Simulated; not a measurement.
# Two states of VN

```
CELL_PARAMETERS angstrom
4.30212 2.15106 2.15106
2.15106 4.30212 2.15106
2.15106 2.15106 4.30212
ATOMIC_POSITIONS crystal
V 0.00000 0.00000 0.00000
V 0.50000 0.50000 0.50000
N 0.25000 0.25000 0.25000
N 0.75000 0.75000 0.75000
```

Method: LDA, with U_eff = 4.8 eV on V d (all-electron-ortho-atomic projectors); PAW, plane waves to 420 eV, 7×7×7 Γ-centred mesh, fermi-dirac occupations (width 0.1 eV), atoms fixed.

State A: V1 up, V2 up (collinear spin). State B: V1 up, V2 down (collinear spin).

Question: Which state is lower, and how do they differ?

Answer: State B is lower by 58.1 meV an atom at zero smearing; in free energy at this smearing B lies -57.5 meV an atom from A.

| state | free energy (meV/atom) | largest moment in a small sphere (μB) | net moment (μB/cell) | gap on mesh (eV) | pressure (GPa) | largest force (eV/Å) |
| --- | --- | --- | --- | --- | --- | --- |
| A | 57.5 | 1.66 | 3.99 | 0.23 | -12.5 | 0.26 |
| B | 0.0 | 1.62 | 0.00 | 1.16 | -16.5 | 0.00 |

Origin: a known structure type with other elements, at an estimated volume, so it need not be a known compound. Caveats: atoms or cell far from equilibrium; the state breaks the symmetry of the cell; an odd or shifted mesh can miss the band edges, so this level's true gap may be smaller; the gap is not wide against the smearing.

Timing: of two timed runs behind this (inputs of 4 atoms), the shorter needed 32 s of wall time and the longer 67 s, on one thread (processor not recorded). The program was a development build.
